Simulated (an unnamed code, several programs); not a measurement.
Cd2SeO as one 4-atom ordering (P-4m2) on the zincblende lattice, relaxed with PBE in the unnamed code (plane waves, PAW): the symmetry is P-4m2 (No. 115, tetragonal); a = 4.027 Å, c = 5.539 Å in the conventional setting, 22.46 Å³ an atom. O has 4 Cd at 2.28 Å; Cd has 2 O at 2.28 Å and 2 Se at 2.64 Å; Se has 4 Cd at 2.64 Å. The cell was then scaled with its shape and fractional coordinates held, which makes it stiffer than a relaxed compression. These are computed values for a spin-unpolarised cell that may be hypothetical; none is a measurement.

| V (Å³/atom) | E (meV/atom) |
| --- | --- |
| 21.111 | 17.98 |
| 21.785 | 4.22 |
| 22.459 | 0.00 |
| 23.806 | 14.36 |

Q: Pass a cubic E = c₀ + c₁u + c₂u² + c₃u³, with u = V − 22.290 Å³, through these points.

A: c₀ = 0.24, c₁ = -2.978, c₂ = 9.304, c₃ = -0.7893 (meV and Å³).

Q: Where is the minimum, and what bulk modulus follows?

A: dE/du = 0 at u = +0.163, so V₀ = 22.45 Å³. B = V₀ d²E/dV² = 22.45 × (2c₂ + 6c₃u) = 22.45 × 17.835 = 400 meV/Å³, and 1 meV/Å³ is 0.16022 GPa: 64 GPa. A third-order Birch-Murnaghan fit to all five points gives 22.46 Å³ and 63 GPa.

Q: Predict the energy and the pressure at the withheld volume, 23.133 Å³.

A: With u = +0.843: E ≈ 3.87 meV and P = −dE/dV ≈ -1.77 GPa. The run gives 3.80 meV and, from its stress, -1.75 GPa.

Cost: 5 of the runs behind this (PBE single point; inputs of 4 atoms) needed 8 to 9.1 s of wall time each (median 8.9 s), on 2 threads of Arm Neoverse N1. Launch command: `dft run input.yaml --threads 2 --pin off --max-ram 2764MiB --backend cpu --events-out ev --progress --plain --runs-dir out`. The hosts were shared with other jobs. The unnamed code was a development build.
